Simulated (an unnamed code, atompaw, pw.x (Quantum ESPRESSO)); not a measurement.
From atom to crystal: PAW (atompaw) potential for Be (Z = 4)

| Property | Result |
| --- | --- |
| Element | beryllium (Be) |
| Generator | atompaw 4.2.0.5 |
| Type | PAW |
| Functional | LDA (PW92) |
| Relativity | scalar-relativistic |
| Frozen core | [He] |
| Valence charge | 2 |
| Reference configuration | 2s2 2p0 |
| Partial waves | 2s (bound): rc 3.00 bohr; 2s channel at 2.9 Ry: rc 2.25 bohr; 2p (bound, empty): rc 3.00 bohr; 2p channel at 0.7 Ry: rc 3.00 bohr; 3d channel at -0.05 Ry: rc 3.00 bohr; 3d channel at 1.4 Ry: rc 3.00 bohr |
| Local potential | vpsmatchnc scheme with l = 3 at -0.5 Ry, radius 2.90 bohr |
| Core correction | smooth core density matched at 1.95 bohr |
| Augmentation charge | besselshape compensation charge, radius 2.65 bohr; PAW radius 3.00 bohr; waves and projectors: custom rrkj vanderbiltortho |

Atomic tests: cutoffs needed: 6 Ry and 6 Ry (the cutoffs (Ry, on a coarse ladder) from which the occupation-weighted sum of valence levels, in a spherical-Bessel basis at the reference potential, stays within 10 and 1 mRy of its value at 400 Ry); ghost test: no extra level below or beside the all-electron valence levels (s, p, d, f tested) (spherical-Bessel basis up to 400 Ry, 20 bohr box); lowest eigenvalue of the overlap operator: 0.55 (d channel).

Crystal test: bcc Be in pw.x 7.5, no spin, 18³ k-points, Fermi–Dirac smearing 0.01 Ry, cutoffs 40/400 Ry. The reference is all-electron LAPW (unnamed code) with the same functional, mesh and smearing; V0 and B0 come from Birch–Murnaghan fits to the pressures at five volumes. Errors are pseudo minus all-electron; Δ is the rms difference of the E(V) curves that follow from these fits, minima aligned, over ±6 % about the mean V0. Mesh and smearing are coarse, so the numbers serve the comparison and aren't converged zero-temperature values; the lattice is a test structure that the element need not adopt.

All-electron: a0 = 2.461 Å (V0 = 7.46 Å³/atom), B0 = 132.0 GPa.

Task: How far does the potential miss the all-electron equation of state?

Result: mean pressure error (GPa): +2.39; a0 (Å): 2.475; a0 error (%): +0.54; B0 error (%): +7.4; Δ (meV/atom): 3.7. The largest radius (3.00 bohr) exceeds half the bond length (2.01 bohr), so the spheres overlap, which is one possible source of error among others. This is a poor potential for the solid.

```
V (Å³/atom)  P all-electron (GPa)  P pseudo (GPa)
      7.090                  7.22           10.57
      7.276                  3.34            6.15
      7.463                 -0.13            2.20
      7.650                 -3.25           -1.34
      7.836                 -6.04           -4.50
```

Task: At the middle volume, how do free energy and pressure move when the wave cutoff is lowered (ecutrho held at 400 Ry)?

Result:

| cutoff (Ry) | shift of F (meV/atom) | shift of P (GPa) |
| --- | --- | --- |
| 18 | +2.3 | -0.03 |
| 24 | +0.3 | -0.01 |
| 32 | +0.1 | -0.01 |

The run at the middle volume (195 k-points, 6 iterations) took about 4.1 s on one core of a shared host (Intel(R) Xeon(R) 6975P-C, 192 threads, 378 GiB, load 58).
